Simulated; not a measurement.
All numbers below come from DFT PBE, scalar-relativistic, plane waves, PAW. All cells share a 420 eV cutoff and Γ-centred k meshes spaced at most about 0.3 Å⁻¹ (about 0.25 or finer for metals, 2π included). No spin polarisation.

Each guess is relaxed in cell and atoms at zero pressure, on a coarse mesh first where it starts far from rest and then on a converged one. The steps can't lower the symmetry of the start, but it can rise. Energies are static (0 K, no zero-point motion).

Two unrelaxed guesses for Ta3Si3N:

A.

```cif
data_structure
_symmetry_space_group_name_H-M 'Pm-3m'
_symmetry_Int_Tables_number 221
_cell_length_a 4.8066
_cell_length_b 4.8066
_cell_length_c 4.8066
_cell_angle_alpha 90.000
_cell_angle_beta 90.000
_cell_angle_gamma 90.000
_cell_volume 111.05
loop_
_atom_site_label
_atom_site_type_symbol
_atom_site_symmetry_multiplicity
_atom_site_Wyckoff_symbol
_atom_site_fract_x
_atom_site_fract_y
_atom_site_fract_z
_atom_site_occupancy
Ta1 Ta 3 d 0.50000 0.00000 0.00000 1
Si1 Si 3 c 0.50000 0.00000 0.50000 1
N1 N 1 a 0.00000 0.00000 0.00000 1
```

B.

```cif
data_structure
_symmetry_space_group_name_H-M 'Pm-3m'
_symmetry_Int_Tables_number 221
_cell_length_a 4.5225
_cell_length_b 4.5225
_cell_length_c 4.5225
_cell_angle_alpha 90.000
_cell_angle_beta 90.000
_cell_angle_gamma 90.000
_cell_volume 92.50
loop_
_atom_site_label
_atom_site_type_symbol
_atom_site_symmetry_multiplicity
_atom_site_Wyckoff_symbol
_atom_site_fract_x
_atom_site_fract_y
_atom_site_fract_z
_atom_site_occupancy
Ta1 Ta 3 d 0.00000 0.50000 0.00000 1
Si1 Si 3 c 0.50000 0.00000 0.50000 1
N1 N 1 b 0.50000 0.50000 0.50000 1
```

Question: Where do they end, and which end is lower?

Answer: A ends lower, by 0.78 eV/atom. A: Pm-3m at 15.9 Å³/atom → Pm-3m at 17.0 Å³/atom; B: Pm-3m at 13.2 Å³/atom → Pm-3m at 17.6 Å³/atom. Counting Si or Ta atoms around N (for each partner element, those within 1.25 times its shortest distance or 1.15 times the sum of covalent radii, where it is the nearest in units of that sum or under 1.3; the shortest distance is added where it is long for a bond), the end of A has N 6 and the end of B has N 6 from 2.5 Å. End of A. Conventional cell: a = 4.919 Å. Ta is surrounded by 2 N at 2.46 Å and 4 Si at 2.46 Å; Si has 4 Ta at 2.46 Å; around N lie 6 Ta at 2.46 Å. End of B. Conventional cell: a = 4.974 Å. Around Ta lie 4 Si at 2.49 Å; around Si lie 2 N at 2.49 Å and 4 Ta at 2.49 Å; N is surrounded by 6 Si at 2.49 Å.

Ends held by symmetry can be saddle points. Neither end is the lowest form computed: that has space group R3m (No. 160) and lies 0.64 eV/atom below the better end. Even the lowest of the cells shown lies +0.26 eV/atom against the elements. Spin–orbit coupling, which can matter for Ta, is left out. Some candidate types were left out of the draw beforehand, so a known form may be missing.
